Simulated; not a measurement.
4 guesses for ScTiN₂ and where they end

Computed with DFT PBE, scalar-relativistic, plane waves, PAW. Settings: cutoff 420 eV, Γ-centred meshes spaced at most about 0.3 Å⁻¹, and about 0.25 Å⁻¹ or finer for metals (2π included), Gaussian smearing. No spin polarisation in the final relaxations.

Each guess was relaxed in cell and atoms at zero pressure, within the symmetry of its start. These are static total energies at zero pressure. Coordination counts N atoms around Sc and Ti (those within 1.25 times the shortest such distance or 1.15 times the sum of covalent radii, 1.27 where that leaves under three).

```
guess     made from  start group  V start (Å³/atom)  end group  V end (Å³/atom)  coordination at the end  gap on mesh (eV)  E over the lowest end (meV/atom)
    1  TbAgSn2 type       P4/mmm               12.2          ?                ?                        ?                 ?                                 ?
    2   CaCuO2 type       P4/mmm               11.3     P4/mmm             11.7               Sc 8, Ti 4                 0                               609
    3  NbInSe2 type        P-6m2               13.1      P-6m2             14.0               Sc 6, Ti 2                 0                              1114
    4  LiNdSe2 type       P4/mmm               14.1     P4/mmm             10.4               Sc 6, Ti 6                 0                                 0
```

Guess 1 as it starts:

```cif
data_structure
_symmetry_space_group_name_H-M 'P 1'
_symmetry_Int_Tables_number 1
_cell_length_a 3.7195
_cell_length_b 3.7195
_cell_length_c 3.5266
_cell_angle_alpha 90.000
_cell_angle_beta 90.000
_cell_angle_gamma 90.000
_cell_volume 48.79
loop_
_atom_site_label
_atom_site_type_symbol
_atom_site_fract_x
_atom_site_fract_y
_atom_site_fract_z
_atom_site_occupancy
Sc1 Sc 0.00000 0.00000 0.00000 1
Ti1 Ti 0.50000 0.50000 0.00000 1
N1 N 0.00000 0.50000 0.50000 1
N2 N 0.50000 0.00000 0.50000 1
```

Question: Predict the end of this guess and its energy over the lowest end.

Answer: It ends in Sc and Ti ordered on caesium chloride sites, space group P4/mmm (No. 123), with a = 3.841 Å, c = 2.700 Å, 10.0 Å³/atom and no gap. It lies 1.03 eV/atom over the lowest end, above guess 2 and below guess 3. Counting N atoms around Sc and Ti, this end has Sc 8, Ti 8 and the lowest (guess 4) has Sc 6, Ti 6.

```
CELL_PARAMETERS angstrom
3.84096 0.00000 0.00000
0.00000 3.84096 0.00000
0.00000 0.00000 2.70043
ATOMIC_POSITIONS crystal
Sc 0.00000 0.00000 0.00000
Ti 0.50000 0.50000 0.00000
N 0.00000 0.50000 0.50000
N 0.50000 0.00000 0.50000
```

Energies over the elements count from the elements' standard structures at the same level (N₂ as a molecule), with no fitted energy shifts.

Question: Is the lowest end bound against the elements?

Answer: Yes: its formation energy is −1.78 eV/atom. Whether it is stable depends on the other phases of the system, which aren't compared here.

Cells relaxed within their symmetry can be saddle points. A lower structure may well exist outside this small set. Some candidate types were left out of the draw beforehand, so a known form may be missing.

Time and hardware: 4 of the runs behind this (PBE cell relaxation; inputs of 4 atoms) needed 70 s to 2.3 min of wall time each, on one thread of Arm Neoverse V1. Launch command: `dft run input.yaml --threads 1 --pin off --max-ram 2560MiB --backend cpu --events-out ev --progress --plain --runs-dir out`. The hosts were shared with other jobs. The program was a development build.
